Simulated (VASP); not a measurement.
# NaI: on-the-fly training of a machine-learned force field

NaI, Fm-3m (no. 225), 64 atoms in the cell. LDA, machine-learned force field (on-the-fly training); PAW potentials I, Na (LDA set).

Atoms in the training cell: 64; Temperature the field is meant for (K): 500; Ensemble of the training: NpT, Langevin, temperature ramp.

## Input

INCAR:
```
ALGO = Normal
EDIFF = 1E-6
ENCUT = 230
GGA = CA
IBRION = 0
ISIF = 3
ISMEAR = 0
ISYM = 0
LANGEVIN_GAMMA = 10 10
LANGEVIN_GAMMA_L = 5
LASPH = True
LCHARG = False
LREAL = Auto
LWAVE = False
MDALGO = 3
ML_LMLFF = True
ML_MB = 1200
ML_MCONF = 600
ML_MODE = train
NCORE = 4
NELM = 80
NELMIN = 4
NSW = 4500
NWRITE = 0
PMASS = 100
POTIM = 2
PREC = Normal
RANDOM_SEED = 488541 0 0
SIGMA = 0.05
TEBEG = 150
TEEND = 650
```

KPOINTS:
```
k-points
0
Gamma
  1 1 1
```

POSCAR:
```
NaI
1.0
   12.945600000000      0.000000000000      0.000000000000
    0.000000000000     12.945600000000      0.000000000000
    0.000000000000      0.000000000000     12.945600000000
I Na
32 32
Direct
    0.746283224762      0.243861888229      0.248848898674
    0.001948670922      0.505265325049      0.250508464958
   -0.002561398408      0.246362716188      0.503470271462
    0.257576858746      0.251264223099      0.244283793734
    0.495558652181      0.507415735489      0.250940315353
    0.741971937141      0.749612086611      0.244608704239
   -0.002916611485     -0.002261799329      0.246693949890
    0.502564787126      0.249707610438      0.497268116157
    0.751898580954      0.503846196269      0.492384949150
   -0.001189887497      0.745454452373      0.499197463733
    0.744023828575      0.250095895412      0.749824407948
   -0.001410538334      0.495143091838      0.748163745224
   -0.005058068695      0.243718906441      0.001041832279
    0.244858407778      0.755424064244      0.253321225695
    0.490740560380      0.001261257274      0.244893786487
    0.250153212922      0.500202224660      0.490784066610
    0.498918138099      0.748814469636      0.504458660233
    0.744524254691      0.003420661373      0.494906503694
    0.248464539800      0.246104592286      0.756714549912
    0.502633542361      0.511270543673      0.752975140800
    0.753916354902      0.753896379664      0.747188489359
   -0.000324566401      0.006258754485      0.748162074689
    0.500875044175      0.249901633943      0.002823584042
    0.748308728486      0.499293836259      0.001123384449
    0.000477489518      0.745991042147      0.004151756782
    0.243981826065     -0.005566905584      0.494055933469
    0.254481703184      0.748328659766      0.745499460611
    0.494734791462      0.001951849914      0.745111046243
    0.244104198136      0.502845722388     -0.005546476303
    0.498505570306      0.749968661752     -0.002064031178
    0.749749286422      0.006204919814     -0.002395690362
    0.244163389141     -0.008512911129     -0.000949045777
    0.498367366470      0.001228637870     -0.002151671263
    0.747781616319      0.246656860642     -0.002408971878
    0.750742615435     -0.001762850979      0.250465525829
    0.008811583241      0.002220606928     -0.007304828724
    0.258034527186      0.251612024333     -0.004363242892
    0.504203971810      0.500081829861     -0.002851402174
    0.747063825893      0.745395662819      0.000223020875
    0.254953729578     -0.001506544766      0.251950426979
    0.508693205663      0.244370640374      0.251193559158
    0.748579732449      0.495090581666      0.245245424548
    0.499929156734      0.002010861194      0.497536198458
    0.750252088174      0.253347277783      0.501374495953
    0.754026094687      0.002138466853      0.752261798645
    0.008466045907      0.502888264153      0.000600070135
    0.253290432904      0.745740064537     -0.001565187179
    0.003676403662      0.252923557194      0.257176314844
    0.250048540179      0.493222433304      0.259025059932
    0.505065317068      0.745092985569      0.256376639182
    0.000150179824     -0.008407159668      0.498051752311
    0.247641343002      0.257373230257      0.496328936339
    0.498824539579      0.498717274718      0.498243544851
    0.745763468386      0.751015419489      0.504990751976
    0.252891998754     -0.004298753782      0.744670857633
    0.500551416173      0.246725156824      0.747079321242
    0.742214986194      0.509040098270      0.754248327552
   -0.004513845624      0.754209354221      0.256222131562
   -0.011075052603      0.497455762025      0.498201829727
    0.253004516455      0.749437034565      0.498932001595
   -0.000270538511      0.258589755783      0.760011032952
    0.247567545249      0.495707063435      0.762479389819
    0.495459099772      0.747342408148      0.750169547225
    0.002239739730      0.754769352750      0.751812093167
```

Commands:
```
cat potpaw_LDA.64/I/POTCAR potpaw_LDA.64/Na/POTCAR > POTCAR
# POSCAR: the crystal's sites, moved at random by about 0.06 A along each axis
mpirun -np 4 vasp_gam > vasp.out
cp ML_ABN ../ML_AB.train
cp ML_FFN ../ML_FF.train
```

## Result

- MD steps with a DFT calculation: 251
- MD steps: 4500
- Force error on the training data while learning (meV/Å): 6.4
- Energy error on the training data while learning (meV/atom): 0.105
- Last threshold of the force error (eV/Å): 0.0048

Errors on the training data as learning went on:

| MD step | Energy (meV/atom) | Forces (meV/Å) | Stress (kbar) |
|---|---|---|---|
| 1 | 1.621 | 3.4 | 22.34 |
| 22 | 0.012 | 3.6 | 0.02 |
| 59 | 0.017 | 3.3 | 0.04 |
| 391 | 0.025 | 4.0 | 0.06 |
| 855 | 0.046 | 4.3 | 0.10 |
| 1444 | 0.064 | 4.7 | 0.10 |
| 1914 | 0.063 | 4.9 | 0.09 |
| 2311 | 0.058 | 5.1 | 0.09 |
| 2647 | 0.064 | 5.4 | 0.09 |
| 3075 | 0.066 | 5.6 | 0.09 |
| 3338 | 0.073 | 5.8 | 0.09 |
| 3599 | 0.088 | 6.0 | 0.09 |
| 4165 | 0.102 | 6.2 | 0.09 |
| 4500 | 0.105 | 6.4 | 0.09 |

DFT calculations in each fifth of the run: 51, 43, 51, 62, 44.

ML_LOGFILE:
```
ML_LOGFILE 0.2.5

* MEMORY INFORMATION ********************

Estimated memory consumption for ML force field generation (MB):

Persistent allocations for force field  :    770.1
|
|-- CMAT for basis  :     60.2
|-- SINV for basis  :     15.0
|-- FMAT for basis  :    657.3
|-- DESC for basis  :      6.3
|-- DESC product matrix  :      7.6

Persistent allocations for ab initio data     :      3.3
|
|-- Ab initio data  :      3.1
|-- Ab initio data (new)  :      0.1

Temporary allocations for sparsification  :    332.5
|
|-- SVD matrices  :    332.4

Other temporary allocations  :     47.9
|
|-- Descriptors  :      7.6
|-- Regression  :     35.6
|-- Prediction  :      4.8

Total memory consumption  :   1168.5

********************

* MACHINE LEARNING SETTINGS ********************

General settings
------------------------------------------------------------
Machine learning operation mode in strings (supertag)  :         train (I) ML_MODE
Machine learning operation mode  :             0     ML_ISTART
Machine learning force field type  :        kernel     ML_TYPE
Controls the verbosity of the output at each MD step when machine learning is used  :             1     ML_OUTPUT_MODE
[... 401 lines left out ...]

Program part                                         system clock (sec)       cpu time (sec)
---------------------------------------------------|--------------------|-------------------
Setup (file I/O, parameters,...)                   |              0.371 |              0.362
Descriptor and design matrix                       |            106.335 |            105.438
Sparsification of configurations                   |             18.656 |             18.543
Regression                                         |             25.900 |             25.681
Prediction                                         |            196.153 |            194.277
---------------------------------------------------|--------------------|-------------------
TOTAL                                              |            347.415 |            344.302

********************
```

Limits: These errors are on the data that the field was fitted to, not on fresh structures.

VASP 6.6.1 took 2525 s on 4 cores (Intel Xeon 6975P-C (Granite Rapids)), a shared host.
